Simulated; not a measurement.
Relaxation of zincblende-structured YP, step by step

The computed numbers are results of PBE, scalar-relativistic (no spin polarisation) in a plane-wave PAW code at 420 eV, Γ-centred 4×4×4 mesh, 0.05 eV Gaussian smearing; PAW files: the program's generated set soft_2.

This is a trial structure; measured cells of the compound in the Crystallography Open Database are in space group Fm-3m (rock salt).

```yaml
crystal:
  lattice:
    - [0.0, 6.2905511434, 6.2905511434]
    - [6.2905511434, 0.0, 6.2905511434]
    - [6.2905511434, 6.2905511434, 0.0]
  atoms:
    - { symbol: "Y", position: [0.0329300664, -0.0192160662, -0.0052601159] }
    - { symbol: P, position: [0.0964728386, 0.1553522323, 0.1227817625] }
    - { symbol: "Y", position: [-0.0050463575, -0.0181031634, 0.5236341347] }
    - { symbol: P, position: [0.1024088701, 0.1565345841, 0.62124685] }
    - { symbol: "Y", position: [-0.0274181982, 0.5113070739, -0.0214825198] }
    - { symbol: P, position: [0.1178211758, 0.6237388711, 0.1391458628] }
    - { symbol: "Y", position: [-0.0192116783, 0.5095216389, 0.517076395] }
    - { symbol: P, position: [0.1130702263, 0.6362933058, 0.6046895441] }
    - { symbol: "Y", position: [0.5225021693, 0.0031634325, -0.0137112937] }
    - { symbol: P, position: [0.6208713906, 0.1343433486, 0.1550076174] }
    - { symbol: "Y", position: [0.5091754498, -0.0094673558, 0.4832198861] }
    - { symbol: P, position: [0.6177756173, 0.1545094605, 0.6033244572] }
    - { symbol: "Y", position: [0.5085063853, 0.4574945269, 0.0115857758] }
    - { symbol: P, position: [0.6298585874, 0.6196528775, 0.1274019777] }
    - { symbol: "Y", position: [0.4768583412, 0.5096851251, 0.5108773356] }
    - { symbol: P, position: [0.6116525874, 0.6351110442, 0.621909909] }
basis:
  ecutwfc: 420
  ecutrho_ratio: 4
kpoints:
  mp_grid: { grid: [4, 4, 4] }
hamiltonian:
  xc: pbe
scf:
  occupations: { method: gaussian, width: 0.05 }
output:
  forces: true
  stress: true
  eigenvalues: true
relax:
  f_tol: 0.02
  max_steps: 80
  cell: { stress_tol: 0.2 }
```

Launched as:
```sh
dft run input.yaml --threads 2 --pin off --max-ram 2662MiB --backend cpu --events-out ev --progress --plain --runs-dir out
```

Positions (Å) and forces (eV/Å) at the first step:

```xyz
16
Lattice="0.000 6.291 6.291 6.291 0.000 6.291 6.291 6.291 0.000" Properties=species:S:1:pos:R:3:forces:R:3 pbc="T T T"
Y    -0.154    0.174    0.086    0.768   -0.672    0.168
P     1.750    1.379    1.584   -0.884    1.555   -0.177
Y     3.180    3.262   -0.146    0.941   -1.625    1.712
P     4.893    4.552    1.629   -1.276    1.150   -0.805
Y     3.081   -0.308    3.044    0.053    1.559    1.409
P     4.799    1.616    4.665   -1.046    0.057   -0.376
Y     6.458    3.132    3.084   -0.964   -1.473   -0.148
P     7.806    4.515    4.714    0.346    1.128   -0.009
Y    -0.066    3.201    3.307    0.549   -0.464   -0.566
P     1.820    4.881    4.751   -4.020    0.384   -0.111
Y     2.980    6.243    3.143    2.830    0.991   -1.434
P     4.767    7.681    4.858   -0.521    1.065   -1.054
Y     2.951    3.272    6.077    2.528   -2.709    2.308
P     4.699    4.764    7.860    1.027   -1.339   -0.871
Y     6.420    6.213    6.206   -0.345   -0.184    0.913
P     7.907    7.760    7.843    0.013    0.579   -0.958
```

Problem. Where does the relaxation end?

Solution. After 4 further evaluations the energy is 190.2 meV/atom lower and the largest force component 0.004 eV/Å; space group C2.
```xyz
16
Lattice="0.001 6.311 6.249 6.309 0.003 6.247 6.312 6.312 0.000" Properties=species:S:1:pos:R:3 pbc="T T T"
Y     0.024   -0.032   -0.011
P     1.600    1.543    1.554
Y     3.180    3.118   -0.009
P     4.758    4.699    1.549
Y     3.179   -0.036    3.113
P     4.756    1.546    4.670
Y     6.336    3.120    3.108
P     7.913    4.696    4.672
Y     0.024    3.121    3.116
P     1.601    4.703    4.673
Y     3.181    6.277    3.111
P     4.758    7.853    4.676
Y     3.179    3.124    6.233
P     4.756    4.699    7.797
Y     6.336    6.274    6.235
P     7.913    7.855    7.793
```

The course:

```
step  E − E(end) (meV/atom)  largest force component (eV/Å)  P (GPa)  a (Å)  b (Å)  c (Å)  accepted
   1                 190.16                           4.020     1.66  8.896  8.896  8.896       yes
   2                  19.54                           1.081     0.20  8.845  8.917  8.848       yes
   3                   1.76                           0.093    -0.57  8.931  8.845  9.060       yes
   4                   0.00                           0.004     0.01  8.881  8.878  8.926       yes
   5                   0.00                           0.004     0.01  8.881  8.878  8.926       yes
```

Late in the path the plane-wave basis is renewed for the changed cell, which shifts energy and pressure at the same geometry (Pulay error), so rows before the renewal hold an offset.

It ran for 9.3 min on 2 threads of Arm Neoverse V1 (shared host), peak memory 1.4 GiB.

